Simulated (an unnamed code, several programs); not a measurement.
Rocksalt GeSe, relaxed with r2SCAN in the unnamed code (plane waves, PAW): the symmetry is Fm-3m (No. 225, cubic); conventional cell a = 5.622 Å, 22.21 Å³ an atom. Ge has 6 Se at 2.81 Å; Se has 6 Ge at 2.81 Å. The cell was then scaled with its shape and fractional coordinates held. All values are calculated for a non-magnetic cell, which may be hypothetical.

| V (Å³/atom) | E (meV/atom) |
| --- | --- |
| 20.877 | 16.06 |
| 22.209 | 0.00 |
| 22.875 | 3.51 |
| 23.542 | 13.54 |

Task: Pass a cubic E = c₀ + c₁u + c₂u² + c₃u³, with u = V − 22.376 Å³, through these points.

Result: c₀ = 0.22, c₁ = +2.684, c₂ = 8.083, c₃ = -0.5047 (meV and Å³).

Task: Where is the minimum, and what bulk modulus follows?

Result: dE/du = 0 at u = -0.164, so V₀ = 22.21 Å³. B = V₀ d²E/dV² = 22.21 × (2c₂ + 6c₃u) = 22.21 × 16.662 = 370 meV/Å³, and 1 meV/Å³ is 0.16022 GPa: 59 GPa. A third-order Birch-Murnaghan fit to all five points gives 22.19 Å³ and 59 GPa.

Task: Predict the energy and the pressure at the withheld volume, 21.543 Å³.

Result: With u = -0.833: E ≈ 3.88 meV and P = −dE/dV ≈ +1.90 GPa. The run gives 3.54 meV and, from its stress, +1.84 GPa.

Cost: 5 of the runs behind this (r2SCAN single point; inputs of 2 atoms) needed 1.5 to 1.7 s of wall time each (median 1.5 s), on 2 threads of Arm Neoverse V1. The hosts were shared, so the times are rough. The unnamed code was a development build.
